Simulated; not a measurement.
The calculation used an electronic-structure code, DFT PBE, scalar-relativistic, plane waves, PAW. All cells share a 420 eV cutoff and Γ-centred k meshes spaced at most about 0.3 Å⁻¹ (about 0.25 or finer for metals, 2π included). No spin polarisation in the final relaxations.

Temperature and zero-point effects are left out.

Two relaxed structures of VMoN2:

A.

Space group P4mm (No. 99). a = 5.302 Å, b = 5.302 Å, c = 4.600 Å, α = 90.00°, β = 90.00°, γ = 90.00°
| atom | site | symmetry | x | y | z |
| --- | --- | --- | --- | --- | --- |
| V | 1b | 4mm | 0.5000 | 0.5000 | 0.7166 |
| V | 1b | 4mm | 0.5000 | 0.5000 | 0.2264 |
| Mo | 2c | 2mm. | 0.0000 | 0.5000 | 0.5904 |
| N | 4d | ..m | 0.2692 | 0.2692 | 0.4690 |

B.

Space group P4mm (No. 99). a = 2.819 Å, b = 2.819 Å, c = 5.040 Å, α = 90.00°, β = 90.00°, γ = 90.00°
```csv
atom,site,symmetry,x,y,z
V,1b,4mm,0.5000,0.5000,0.3820
Mo,1a,4mm,0.0000,0.0000,0.9612
N,1a,4mm,0.0000,0.0000,0.3640
N,1b,4mm,0.5000,0.5000,0.7928
```

Question: Which form is favoured at zero pressure, and by what margin per atom?

Answer: B is lower, by 0.82 eV/atom. A has space group P4mm (No. 99), 16.2 Å³/atom and no gap on its mesh; B has space group P4mm (No. 99), 10.0 Å³/atom and no gap. Counting N atoms around Mo and V (those within 1.25 times the shortest such distance or 1.15 times the sum of covalent radii, 1.27 where that leaves under three), A has V 4, Mo 4 and B has V 5, Mo 5. The denser one is the lower, and pressure would at first widen the difference. Both come from invented guesses.

Trial moments died out on the coarse mesh in P4mm; another magnetic start might hold. Cells relaxed within their symmetry can be saddle points.

Wall times with 4 to 8 atoms in the input, where recorded: PBE single point (2 runs), 29 to 90 s each; PBE cell relaxation (2 runs), 7 to 8.3 min each. They ran on one thread of Intel Xeon at 2.5 GHz (Skylake/Cascade Lake). Launch command: `dft run input.yaml --threads 1 --pin off --max-ram 2560MiB --backend cpu --events-out ev --progress --plain --runs-dir out`. This isn't a like-for-like benchmark. The hosts were shared with other jobs. The program was a development build.
